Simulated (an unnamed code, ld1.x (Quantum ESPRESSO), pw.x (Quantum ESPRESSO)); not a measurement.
**From atom to crystal: TM potential for molybdenum (Mo)**

- Element: Mo
- Generator: ld1.x (Quantum ESPRESSO) 7.5
- Type: norm-conserving Troullier–Martins (Kleinman–Bylander form)
- Functional: LDA (PW92)
- Relativity: scalar-relativistic
- Frozen core: [Kr]
- Valence charge: 6
- Reference configuration: 4d5 5s1 5p0
- Partial waves: 5s (bound): rc 2.75 bohr; 5p (bound, empty): rc 4.20 bohr; 4d (bound): rc 1.60 bohr
- Local potential: all-electron potential smoothed inside 3.00 bohr (lloc = -1)
- Core correction: Bessel-smoothed model core inside 1.30 bohr

Atomic tests: cutoffs needed: 45 Ry and 55 Ry (the cutoffs (Ry, on a coarse ladder) from which the occupation-weighted sum of valence levels, in a spherical-Bessel basis at the reference potential, stays within 10 and 1 mRy of its value at 400 Ry); ghost test: no extra level below or beside the all-electron valence levels (s, p, d, f tested) (spherical-Bessel basis up to 400 Ry, 20 bohr box); configuration tests: 1 of 9 tests not solved or not reliable.

Crystal test: fcc Mo in pw.x 7.5, no spin, 14³ k-points, Fermi–Dirac smearing 0.01 Ry, cutoffs 70/280 Ry. The lattice is a test structure that the element need not adopt, and mesh and smearing are coarse.

pw.x input:

```
&control
  calculation='scf', prefix='x', pseudo_dir='./', outdir='./tmp', tstress=.true., disk_io='none'
/
&system
  ibrav=0, nat=1, ntyp=1, ecutwfc=70, ecutrho=280, nbnd=10,
  occupations='smearing', smearing='fd', degauss=0.01
/
&electrons
  conv_thr=1e-09, mixing_beta=0.4, electron_maxstep=70
/
ATOMIC_SPECIES
Mo 1.0 Mo.UPF
CELL_PARAMETERS angstrom
  0.00000000 1.96850669 1.96850669
  1.96850669 0.00000000 1.96850669
  1.96850669 1.96850669 0.00000000
ATOMIC_POSITIONS crystal
Mo 0.0000 0.0000 0.0000
K_POINTS automatic
14 14 14 0 0 0
```

```bash
pw.x < Mo.scf.in > Mo.scf.out
```

Problem. How does the run end?

Solution. It converges; the pressure is 2.10 GPa against 0.23 GPa from all-electron LAPW. The largest radius (4.20 bohr) exceeds half the bond length (2.63 bohr), so the spheres overlap, which is one possible source of error among others. Atomic configuration tests: 1 of 9 tests not solved or not reliable. The logarithmic derivative shows an extra or strongly shifted pseudo pole above the reference energy (s near 1.08 Ry, p near 1.84 Ry). The log shows:

```
     number of electrons       =         6.00
     number of Kohn-Sham states=           10
     kinetic-energy cutoff     =      70.0000  Ry
     charge density cutoff     =     280.0000  Ry
     scf convergence threshold =      1.0E-09
     Exchange-correlation= PW
     number of k points=   104  Fermi-Dirac smearing, width (Ry)=  0.0100
     iteration #  1     ecut=    70.00 Ry     beta= 0.40
     total energy              =     -34.66092120 Ry
     estimated scf accuracy    <       0.11537028 Ry
     iteration #  2     ecut=    70.00 Ry     beta= 0.40
     total energy              =     -34.66398420 Ry
     estimated scf accuracy    <       0.01158792 Ry
     iteration #  3     ecut=    70.00 Ry     beta= 0.40
     total energy              =     -34.66648122 Ry
     estimated scf accuracy    <       0.00016831 Ry
     iteration #  4     ecut=    70.00 Ry     beta= 0.40
     total energy              =     -34.66649305 Ry
     estimated scf accuracy    <       0.00003888 Ry
     iteration #  5     ecut=    70.00 Ry     beta= 0.40
     total energy              =     -34.66650026 Ry
     estimated scf accuracy    <       0.00000023 Ry
     iteration #  6     ecut=    70.00 Ry     beta= 0.40
     total energy              =     -34.66650032 Ry
     estimated scf accuracy    <       0.00000002 Ry
     iteration #  7     ecut=    70.00 Ry     beta= 0.40
     the Fermi energy is    13.8702 ev
!    total energy              =     -34.66650032 Ry
     estimated scf accuracy    <          7.4E-10 Ry
     smearing contrib. (-TS)   =      -0.00521005 Ry
     The total energy is F=E-TS. E is the sum of the following terms:
     one-electron contribution =      11.44739836 Ry
     hartree contribution      =       0.40158853 Ry
     xc contribution           =     -24.32509401 Ry
     ewald contribution        =     -22.18518315 Ry
     convergence has been achieved in   7 iterations
          total   stress  (Ry/bohr**3)                   (kbar)     P=       21.03
     Message from routine punch:
     Nothing written, as per user request (disk_io='none')
```

Cost: one of the runs behind this took 1.4 s of wall time on one thread of Arm Neoverse V2. The machine was shared with other jobs, which can slow a run.
